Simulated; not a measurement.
Two states of CuO

```
Cu O
1.0
     0.00000    2.15960    2.15960
     2.15960    0.00000    2.15960
     2.15960    2.15960    0.00000
Cu O
1 1
Direct
  0.00000 0.00000 0.00000
  0.50000 0.50000 0.50000
```

Level: PBE, with U_eff = 4.95 eV on Cu d (all-electron-ortho-atomic projectors); 420 eV; 9×9×9 Γ-centred mesh; fermi-dirac occupations (width 0.1 eV); the program, fixed geometry.

State A: no moments (no spin polarisation). State B: Cu1 up, O2 up (collinear spin).

Problem. Which state is lower, and how do they differ?

Solution. State A is lower by 3.3 meV an atom at zero smearing; in free energy at this smearing B lies +2.0 meV an atom from A. So small a gap isn't resolved on this mesh where a state is a metal.

```
state  free energy (meV/atom)  largest moment in a small sphere (μB)  net moment (μB/cell)  gap on mesh (eV)  pressure (GPa)  largest force (eV/Å)
    A                     0.0                                   0.00                  0.00             metal            -5.5                  0.00
    B                     2.0                                   0.39                  0.74             metal            -4.4                  0.00
```

Origin: a known structure type with other elements, at an estimated volume, so it need not be a known compound. Caveats: many states at the Fermi level without spin polarisation, so a magnetic state may lie lower.

Of two timed runs behind this (inputs of 2 atoms), the shorter took 11 s of wall time and the longer 16 s, on one thread (processor not recorded). The program was a development build.
